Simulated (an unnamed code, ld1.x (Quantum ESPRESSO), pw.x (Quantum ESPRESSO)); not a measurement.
## Os (Z = 76): does the PAW potential hold in the solid?

Os, PAW, made with ld1.x (Quantum ESPRESSO) 7.5 (PBE, scalar-relativistic). Core [Kr] 4d10 4f14, reference 5s2 5p6 5d6 6s0 6p0 (charge +2). Waves: 5s (bound): rcut 1.50, rcutus 1.70 bohr; 6s (bound, empty): rcut 1.50, rcutus 1.70 bohr; 5p (bound): rcut 1.50, rcutus 1.55 bohr; 6p (bound, empty): rcut 1.50, rcutus 1.55 bohr; 5d (bound): rcut 1.15, rcutus 1.50 bohr; 5d channel at 1.8 Ry: rcut 1.15, rcutus 1.50 bohr. Local part: all-electron potential smoothed inside 1.25 bohr (lloc = -1). Core correction: none. Augmentation charge: PSQ, inside the norm-conserving radii.

Atomic tests: cutoffs needed: 45 Ry and 80 Ry (the cutoffs (Ry, on a coarse ladder) from which the occupation-weighted sum of valence levels, in a spherical-Bessel basis at the reference potential, stays within 10 and 1 mRy of its value at 400 Ry); ghost test: no extra level below or beside the all-electron valence levels (s, p, d, f tested) (spherical-Bessel basis up to 400 Ry, 20 bohr box); configuration tests: 2 of 7 tests not solved or not reliable.

Crystal test: bcc Os in pw.x 7.5, no spin, 15³ k-points, Fermi–Dirac smearing 0.01 Ry, cutoffs 100/800 Ry. The lattice is a test structure that the element need not adopt, and mesh and smearing are coarse.

pw.x input:

```
&control
  calculation='scf', prefix='x', pseudo_dir='./', outdir='./tmp', tstress=.true., disk_io='none'
/
&system
  ibrav=0, nat=1, ntyp=1, ecutwfc=100, ecutrho=800, nbnd=16,
  occupations='smearing', smearing='fd', degauss=0.01
/
&electrons
  conv_thr=1e-09, mixing_beta=0.4, electron_maxstep=70
/
ATOMIC_SPECIES
Os 1.0 Os.UPF
CELL_PARAMETERS angstrom
  -1.54647133 1.54647133 1.54647133
  1.54647133 -1.54647133 1.54647133
  1.54647133 1.54647133 -1.54647133
ATOMIC_POSITIONS crystal
Os 0.0000 0.0000 0.0000
K_POINTS automatic
15 15 15 0 0 0
```

```bash
pw.x < Os.scf.in > Os.scf.out
```

Problem. How does the run end?

Solution. It converges; the pressure is -5.17 GPa against -0.02 GPa from all-electron LAPW. This is a poor potential for the solid. Atomic configuration tests: 2 of 7 tests not solved or not reliable. The logarithmic derivative shows an extra or strongly shifted pseudo pole above the reference energy (s near 0.02 Ry). The log shows:

```
     Exchange-correlation= SLA  PW   PBX  PBC
     number of k points=   120  Fermi-Dirac smearing, width (Ry)=  0.0100
     iteration #  1     ecut=   100.00 Ry     beta= 0.40
     total energy              =    -833.18638663 Ry
     estimated scf accuracy    <       3.41033337 Ry
     iteration #  2     ecut=   100.00 Ry     beta= 0.40
     total energy              =    -833.31296400 Ry
     estimated scf accuracy    <       0.30244538 Ry
     iteration #  3     ecut=   100.00 Ry     beta= 0.40
     total energy              =    -833.39053964 Ry
     estimated scf accuracy    <       0.00414107 Ry
     iteration #  4     ecut=   100.00 Ry     beta= 0.40
     total energy              =    -833.39358841 Ry
     estimated scf accuracy    <       0.00401802 Ry
     [... 4 iterations left out ...]
     iteration #  9     ecut=   100.00 Ry     beta= 0.40
     total energy              =    -833.39437318 Ry
     estimated scf accuracy    <       0.00000033 Ry
     iteration # 10     ecut=   100.00 Ry     beta= 0.40
     total energy              =    -833.39437350 Ry
     estimated scf accuracy    <       0.00000007 Ry
     iteration # 11     ecut=   100.00 Ry     beta= 0.40
     total energy              =    -833.39437346 Ry
     estimated scf accuracy    <       0.00000003 Ry
     iteration # 12     ecut=   100.00 Ry     beta= 0.40
     the Fermi energy is    24.7633 ev
!    total energy              =    -833.39437346 Ry
     estimated scf accuracy    <          1.8E-10 Ry
     smearing contrib. (-TS)   =      -0.00628981 Ry
     The total energy is F=E-TS. E is the sum of the following terms:
     one-electron contribution =     -20.96015075 Ry
     hartree contribution      =      23.99287841 Ry
     xc contribution           =     -19.05455462 Ry
     ewald contribution        =    -159.39663366 Ry
     one-center paw contrib.   =    -657.96962304 Ry
     convergence has been achieved in  12 iterations
          total   stress  (Ry/bohr**3)                   (kbar)     P=      -51.71
     Message from routine punch:
     Nothing written, as per user request (disk_io='none')
```

Cost: one of the runs behind this took 4.8 s of wall time on one thread of Arm Neoverse V1. The machine was shared, so the time is rough.
